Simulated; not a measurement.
The elements of this relaxed trial sheet are hidden behind letters. This is a two-dimensional sheet: the third axis spans vacuum and isn't periodic.

```
lattice vectors (Å)
   3.6852    0.0000    0.0000
  -1.8426    3.1915    0.0000
   0.0000    0.0000   29.4271
fractional positions
X 0.0000 0.0000 0.2876
Z 0.6667 0.3333 0.2383
Z 0.3333 0.6667 0.3368
```

Theory: DFT PBE, scalar-relativistic, plane waves, PAW. The final run on the 3-atom cell used 420 eV, a Γ-centred 12×12×1 mesh, 0.02 eV smearing and no spin polarisation.

| Quantity | Value |
| --- | --- |
| Layer group | p-3m1 (No. 72) |
| In-plane cell | a = 3.685 Å, b = 3.685 Å, γ = 120.0° |
| Area per atom | 3.92 Å² |
| Thickness between the outermost nuclei | 2.90 Å |
| Energy over the elements | −1.564 eV/atom |
| Gap on the 12×12×1 mesh of the 3-atom cell | 1.20 eV |

Energies are uncorrected and count from the elements' standard states at the same level.

**Question.** X is a d-block element of period 5 and Z is a p-block element of period 3. Which elements are they?

**Answer.** X = Zr, Z = S, so the formula is ZrS2. Zr at height 1.45 Å has 6 S at 2.57 Å; S at height 0.00 Å has 3 Zr at 2.57 Å. Other elements may fit the hints; this set was computed.

Kohn–Sham gaps at this level usually fall short of measured ones. A later test with randomly moved atoms came back to the same energy, though modes that don't fit the test's cell weren't probed.

Wall time of the runs with 3 atoms in the input, where recorded: PBE single point, 4.2 s; PBE cell relaxation (2 runs), 26 to 42 s each. They ran on one thread of Arm Neoverse V1. Launch command: `dft run input.yaml --threads 1 --pin off --max-ram 2048MiB --backend cpu --events-out ev --progress --plain --runs-dir out`. This isn't a like-for-like benchmark. The hosts were shared, and the program was a development build.
